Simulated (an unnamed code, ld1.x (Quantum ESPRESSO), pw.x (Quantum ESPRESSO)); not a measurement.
**pw.x on fcc Mg: one setting changed**

Potential: ultrasoft, ld1.x (Quantum ESPRESSO) 7.5, PBEsol; core [Ne], reference 3s2 3p0; waves: 3s (bound): rcut 1.95, rcutus 2.55 bohr; 3s channel at 0.05 Ry: rcut 1.95, rcutus 2.55 bohr; 3p (bound, empty): rcut 1.85, rcutus 2.45 bohr; 3p channel at 0.3 Ry: rcut 1.85, rcutus 2.45 bohr; 3d channel at -0.15 Ry: rcut 2.05, rcutus 2.55 bohr; 3d channel at 0.3 Ry: rcut 2.05, rcutus 2.55 bohr; local part: all-electron potential smoothed inside 2.40 bohr (lloc = -1); core correction: Bessel-smoothed model core, default radius (core density twice the valence density); augmentation: PSQ, inside the norm-conserving radii.

The reference run (k-mesh 13³, cutoffs 40/320 Ry, Fermi–Dirac 0.01 Ry, mixing_beta 0.4, conv_thr 1e-9, no spin) gives -0.00 GPa at 22.729 Å³/atom, where all-electron LAPW gives -0.03 GPa. This run, with its own iteration cap, changes k-mesh points per axis to 1, a wrong or extreme entry chosen on purpose.

```
&control
  calculation='scf', prefix='x', pseudo_dir='./', outdir='./tmp', tstress=.true., disk_io='none'
/
&system
  ibrav=0, nat=1, ntyp=1, ecutwfc=40, ecutrho=320, nbnd=8,
  occupations='smearing', smearing='fd', degauss=0.01
/
&electrons
  conv_thr=1e-09, mixing_beta=0.4, electron_maxstep=70
/
ATOMIC_SPECIES
Mg 1.0 Mg.UPF
CELL_PARAMETERS angstrom
  0.00000000 2.24827852 2.24827852
  2.24827852 0.00000000 2.24827852
  2.24827852 2.24827852 0.00000000
ATOMIC_POSITIONS crystal
Mg 0.0000 0.0000 0.0000
K_POINTS automatic
1 1 1 0 0 0
```

```bash
pw.x < Mg.scf.in > Mg.scf.out
```

**Question.** How does the run end?

**Answer.** It converges in 6 iterations; the free energy moves by -8.43 eV/atom and the pressure by -37.10 GPa. The result is not a property of the crystal.

```
Message from routine setup:
     using ibrav=0 with symmetry is DISCOURAGED, use correct ibrav instead
     lattice parameter (alat)  =       6.0085  a.u.
     unit-cell volume          =     153.3829 (a.u.)^3
     number of electrons       =         2.00
     number of Kohn-Sham states=            8
     kinetic-energy cutoff     =      40.0000  Ry
     charge density cutoff     =     320.0000  Ry
     scf convergence threshold =      1.0E-09
     Exchange-correlation= PBESOL
     number of k points=     1  Fermi-Dirac smearing, width (Ry)=  0.0100
     iteration #  1     ecut=    40.00 Ry     beta= 0.40
     total energy              =      -5.91071985 Ry
     estimated scf accuracy    <       0.00286972 Ry
     iteration #  2     ecut=    40.00 Ry     beta= 0.40
     total energy              =      -5.91042934 Ry
     estimated scf accuracy    <       0.00098095 Ry
     iteration #  3     ecut=    40.00 Ry     beta= 0.40
     total energy              =      -5.91044303 Ry
     estimated scf accuracy    <       0.00000033 Ry
     iteration #  4     ecut=    40.00 Ry     beta= 0.40
     total energy              =      -5.91044317 Ry
     estimated scf accuracy    <          6.6E-09 Ry
     iteration #  5     ecut=    40.00 Ry     beta= 0.40
     total energy              =      -5.91044317 Ry
     estimated scf accuracy    <          1.1E-09 Ry
     iteration #  6     ecut=    40.00 Ry     beta= 0.40
     the Fermi energy is     7.5368 ev
!    total energy              =      -5.91044317 Ry
     estimated scf accuracy    <          3.3E-10 Ry
     smearing contrib. (-TS)   =       0.00000000 Ry
     The total energy is F=E-TS. E is the sum of the following terms:
     one-electron contribution =       0.70953503 Ry
     hartree contribution      =       0.00285059 Ry
     xc contribution           =      -4.46455123 Ry
     ewald contribution        =      -2.15827755 Ry
     convergence has been achieved in   6 iterations
          total   stress  (Ry/bohr**3)                   (kbar)     P=     -371.04
     Message from routine punch:
     Nothing written, as per user request (disk_io='none')
```

The run took about 1.4 s on one core of a shared host (Neoverse-V2, 96 threads, 742 GiB, load 62).
